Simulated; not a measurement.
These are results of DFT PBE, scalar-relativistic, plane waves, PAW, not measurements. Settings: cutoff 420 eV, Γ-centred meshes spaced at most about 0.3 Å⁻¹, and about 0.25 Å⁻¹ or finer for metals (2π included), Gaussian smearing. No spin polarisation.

All energies are static (0 K, no zero-point motion).

Two forms of LaBe2 were relaxed alike.

A.

```cif
data_structure
_symmetry_space_group_name_H-M 'Imma'
_symmetry_Int_Tables_number 74
_cell_length_a 4.4341
_cell_length_b 7.2773
_cell_length_c 6.4680
_cell_angle_alpha 90.000
_cell_angle_beta 90.000
_cell_angle_gamma 90.000
_cell_volume 208.71
loop_
_atom_site_label
_atom_site_type_symbol
_atom_site_symmetry_multiplicity
_atom_site_Wyckoff_symbol
_atom_site_fract_x
_atom_site_fract_y
_atom_site_fract_z
_atom_site_occupancy
La1 La 4 e 0.50000 0.75000 0.57176 1
Be1 Be 8 h 0.00000 0.08485 0.65395 1
```

B.

```cif
data_structure
_symmetry_space_group_name_H-M 'P3m1'
_symmetry_Int_Tables_number 156
_cell_length_a 4.1320
_cell_length_b 4.1320
_cell_length_c 8.2458
_cell_angle_alpha 90.000
_cell_angle_beta 90.000
_cell_angle_gamma 120.000
_cell_volume 121.92
loop_
_atom_site_label
_atom_site_type_symbol
_atom_site_symmetry_multiplicity
_atom_site_Wyckoff_symbol
_atom_site_fract_x
_atom_site_fract_y
_atom_site_fract_z
_atom_site_occupancy
La1 La 1 a 0.00000 0.00000 0.72783 1
La2 La 1 b 0.33333 0.66667 0.12469 1
Be1 Be 3 d 0.50040 0.49960 0.45356 1
Be2 Be 1 a 0.00000 0.00000 0.37022 1
```

Question: Which form is favoured at zero pressure, and by what margin per atom?

Answer: B is lower, by 86 meV/atom. A has space group Imma (No. 74), 17.4 Å³/atom and no gap on its mesh; B has space group P3m1 (No. 156), 20.3 Å³/atom and no gap. Counting all near atoms (those within 1.25 times the shortest distance at each site; a plus sign parts nearer from farther groups; a slash parts the counts of unlike sites), A has La 14, Be 4+2 and B has La 6/7, Be 6. The lower one is the more open, so pressure narrows the difference. Even the lower one lies +0.07 eV/atom against the reference forms of the elements (uncorrected), so neither is stable at this level. In A, around La lie 8 Be at 2.91–3.01 Å, 2 La at 3.20 Å, 4 Be at 3.34 Å, 2 La at 3.76 Å, 2 Be at 3.95 Å and 2 La at 4.43 Å; around Be lie 4 Be at 2.34–2.54 Å, 4 La at 2.91–3.01 Å and 2 La at 3.34 Å. In B, La on its first site has 7 Be at 2.95–3.06 Å and 9 La at 4.05–4.13 Å; around La on its second site lie 6 Be at 2.96–3.13 Å and 9 La at 4.05–4.13 Å; around Be on a site of symmetry m lie 6 Be at 2.06–2.18 Å and 3 La at 2.96–3.06 Å; 1 more site not described. Both come from invented guesses.

Cells relaxed within their symmetry can be saddle points.
